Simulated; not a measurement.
A crystal relaxed with r2SCAN in a PAW code has space group I-42d (No. 122) and a = 5.916 Å, c = 10.947 Å.

| atom | site | x | y | z |
| --- | --- | --- | --- | --- |
| Cd | 4a | 0.0000 | 0.0000 | 0.0000 |
| As | 8d | 0.2905 | 0.2500 | 0.1250 |
| Xx | 4b | 0.5000 | 0.5000 | 0.0000 |

r2SCAN gives a direct gap of 1.09 eV at Γ. The HSE06 gap is direct at Γ: 1.43 eV. With PBE the gap is 0.61 eV and direct, at Γ. Meshes: r2SCAN 6×6×6, HSE06 4×4×4, PBE 6×6×6.

Question: Which element is Xx?
A. Sn
B. Ge
C. Si
D. C

Answer: C. Xx is Si: CdSiAs₂ as one 8-atom ordering (I-42d) on the zincblende lattice. Around Cd lie 4 As at 2.65 Å; around As lie 2 Si at 2.37 Å and 2 Cd at 2.65 Å; around Si lie 4 As at 2.37 Å.

Simulation only: spin-unpolarised, and no claim that this is the phase found in nature.

Spin-orbit coupling is left out.
